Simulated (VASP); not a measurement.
# AlN: response to an epitaxial strain

AlN, P6_3mc (no. 186), 4 atoms in the cell. LDA, relaxations at fixed in-plane lattice; PAW potentials Al, N (LDA set).

## Input

INCAR.step1:
```
SYSTEM = AlN
  PREC = Accurate
  ENCUT = 700
  EDIFF = 1E-8
  ISMEAR = 0
  SIGMA = 0.05
  LREAL = .False.
  LASPH = .True.
  NELM = 100
  ALGO = Normal
  LWAVE = .False.
  LCHARG = .False.
  GGA = CA
  IBRION = 2
  NSW = 60
  ISIF = 3
  EDIFFG = -0.002
  POTIM = 0.5
  KPAR = 4
```

INCAR.step2, as INCAR.step1 but for:
```
- EDIFFG = -0.002
+ EDIFFG = -5E-4
+ LATTICE_CONSTRAINTS = .FALSE. .FALSE. .TRUE.
```

KPOINTS:
```
Automatic mesh
0
Gamma
  11 11 6
  0 0 0
```

POSCAR.step1:
```
AlN
1.0
    3.1130000000      0.0000000000      0.0000000000
   -1.5565000000      2.6959370800      0.0000000000
    0.0000000000      0.0000000000      4.9810000000
Al N
2 2
Direct
    0.6666666700      0.3333333300      0.5000000000
    0.3333333300      0.6666666700      0.0000000000
    0.6666666700      0.3333333300      0.8800000000
    0.3333333300      0.6666666700      0.3800000000
```

POSCAR.step2:
```
AlN
1.0
    3.0910343512      0.0000000000      0.0000000000
   -1.5455171756      2.6769142701      0.0000000000
    0.0000000000      0.0000000000      4.9472479731
Al N
2 2
Direct
    0.6666666700      0.3333333300      0.4990197605
    0.3333333300      0.6666666700      0.9990197605
    0.6666666700      0.3333333300      0.8809802395
    0.3333333300      0.6666666700      0.3809802395
```

POSCAR.step4:
```
AlN
1.0
    3.0755791794      0.0000000000      0.0000000000
   -1.5377895897      2.6635296988      0.0000000000
    0.0000000000      0.0000000000      4.9472479731
Al N
2 2
Direct
    0.6666666700      0.3333333300      0.4990197605
    0.3333333300      0.6666666700      0.9990197605
    0.6666666700      0.3333333300      0.8809802395
    0.3333333300      0.6666666700      0.3809802395
```

POSCAR.step6:
```
AlN
1.0
    3.0833067653      0.0000000000      0.0000000000
   -1.5416533826      2.6702219845      0.0000000000
    0.0000000000      0.0000000000      4.9472479731
Al N
2 2
Direct
    0.6666666700      0.3333333300      0.4990197605
    0.3333333300      0.6666666700      0.9990197605
    0.6666666700      0.3333333300      0.8809802395
    0.3333333300      0.6666666700      0.3809802395
```

POSCAR.step8:
```
AlN
1.0
    3.0987619370      0.0000000000      0.0000000000
   -1.5493809685      2.6836065558      0.0000000000
    0.0000000000      0.0000000000      4.9472479731
Al N
2 2
Direct
    0.6666666700      0.3333333300      0.4990197605
    0.3333333300      0.6666666700      0.9990197605
    0.6666666700      0.3333333300      0.8809802395
    0.3333333300      0.6666666700      0.3809802395
```

POSCAR.step10:
```
AlN
1.0
    3.1064895229      0.0000000000      0.0000000000
   -1.5532447615      2.6902988415      0.0000000000
    0.0000000000      0.0000000000      4.9472479731
Al N
2 2
Direct
    0.6666666700      0.3333333300      0.4990197605
    0.3333333300      0.6666666700      0.9990197605
    0.6666666700      0.3333333300      0.8809802395
    0.3333333300      0.6666666700      0.3809802395
```

Commands (each step's output is kept before the next begins):
```
cat potpaw_LDA.64/Al/POTCAR potpaw_LDA.64/N/POTCAR > POTCAR
cp INCAR.step1 INCAR
cp POSCAR.step1 POSCAR
mpirun -np 4 vasp_std > vasp.out
# POSCAR: the relaxed cell with a and b scaled by 1
cp INCAR.step2 INCAR
cp POSCAR.step2 POSCAR
mpirun -np 4 vasp_std > vasp.out
cp CONTCAR POSCAR
mpirun -np 4 vasp_std > vasp.out
# POSCAR: the relaxed cell with a and b scaled by 0.995
cp POSCAR.step4 POSCAR
mpirun -np 4 vasp_std > vasp.out
cp CONTCAR POSCAR
mpirun -np 4 vasp_std > vasp.out
# POSCAR: the relaxed cell with a and b scaled by 0.9975
cp POSCAR.step6 POSCAR
mpirun -np 4 vasp_std > vasp.out
cp CONTCAR POSCAR
mpirun -np 4 vasp_std > vasp.out
# POSCAR: the relaxed cell with a and b scaled by 1.0025
cp POSCAR.step8 POSCAR
mpirun -np 4 vasp_std > vasp.out
cp CONTCAR POSCAR
mpirun -np 4 vasp_std > vasp.out
# POSCAR: the relaxed cell with a and b scaled by 1.005
cp POSCAR.step10 POSCAR
mpirun -np 4 vasp_std > vasp.out
cp CONTCAR POSCAR
mpirun -np 4 vasp_std > vasp.out
```

## Result

- d ln c / d ln a, c relaxed at each in-plane lattice: -0.61
- Biaxial modulus (GPa): 475

Cells held at set in-plane strains, c relaxed:

| In-plane strain (%) | c (Å) | In-plane stress (GPa, compression positive) | Energy (meV/atom) | Gap on the mesh (eV) |
|---|---|---|---|---|
| -0.5 | 4.9620 | 2.42 | 0.9 | 4.51 |
| -0.2 | 4.9547 | 1.20 | 0.2 | 4.46 |
| 0.0 | 4.9473 | -0.01 | 0.0 | 4.40 |
| 0.2 | 4.9396 | -1.18 | 0.1 | 4.35 |
| 0.5 | 4.9318 | -2.33 | 0.7 | 4.30 |

VASP 6.6.1 took 171 s on 4 cores (Intel Xeon 6975P-C (Granite Rapids)), a shared host.
